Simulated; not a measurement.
Theory: DFT PBE, scalar-relativistic, plane waves, PAW, and for the lanthanide a 4f-in-core norm-conserving potential. All cells share a 770 eV cutoff and Γ-centred k meshes spaced at most about 0.3 Å⁻¹ (about 0.25 or finer for metals, 2π included). No spin polarisation.

Each guess is relaxed in cell and atoms at zero pressure, on a coarse mesh first where it starts far from rest and then on a converged one. The steps can't lower the symmetry of the start, but it can rise. Energies are static (0 K, no zero-point motion).

Two unrelaxed guesses for Er₅Br:

A.

```
Er Br
1.0
     4.32432    0.00000    0.00000
    -2.16216    3.74497    0.00000
     0.00000    0.00000    9.73731
Er Br
5 1
Direct
  0.33333 0.66667 0.00000
  0.66667 0.33333 0.00000
  0.33333 0.66667 0.50000
  0.66667 0.33333 0.50000
  0.00000 0.00000 0.50000
  0.00000 0.00000 0.00000
```

B.

```
Er Br
1.0
     0.00000    4.28765    4.28765
     4.28765    0.00000    4.28765
     4.28765    4.28765    0.00000
Er Br
5 1
Direct
  0.37500 0.37500 0.87500
  0.37500 0.87500 0.37500
  0.87500 0.37500 0.37500
  0.37500 0.37500 0.37500
  0.75000 0.75000 0.75000
  0.00000 0.00000 0.00000
```

Question: Do they relax into the same structure? If not, which is lower?

Answer: No. A ends lower, by 76 meV/atom. A: P6/mmm at 26.3 Å³/atom → P6/mmm at 30.8 Å³/atom; B: F-43m at 26.3 Å³/atom → F-43m at 32.7 Å³/atom. Counting Er atoms around Br (those within 1.25 times the shortest such distance or 1.15 times the sum of covalent radii, 1.27 where that leaves under three; the shortest distance is added where it exceeds 1.18 times the sum of covalent radii), the end of A has Br 8 and the end of B has Br 16 from 3.8 Å. End of A. Conventional cell: a = 5.852 Å, c = 6.236 Å. Er on a site of symmetry -6m2 has 2 Er at 3.12 Å, 3 Er at 3.38 Å and 3 Br at 3.38 Å; Er on a second site of symmetry -6m2 has 2 Er at 3.12 Å and 6 Er at 3.38 Å; Br is surrounded by 2 Er at 3.12 Å and 6 Er at 3.38 Å; 1 more site not described. End of B. Conventional cell: a = 9.224 Å. Er on a site of symmetry 3m is surrounded by 6 Er at 3.20–3.33 Å, 3 Er at 3.82 Å and 3 Br at 3.83 Å; around Er on a site of symmetry -43m lie 12 Er at 3.82 Å and 4 Br at 3.99 Å; around Br lie 16 Er at 3.83–3.99 Å.

Ends held by symmetry can be saddle points. Even the lowest of the cells shown lies +0.20 eV/atom against the elements. Some candidate types were left out of the draw beforehand, so a known form may be missing.

The lanthanide is trivalent by construction, without f bands, f moments or other valences. The reference runs of the other elements, and any phases without the lanthanide, used 420 eV, which shifts energies against them by under 10 meV/atom. The lanthanide's reference is the lowest of its hcp, dhcp and fcc cells.
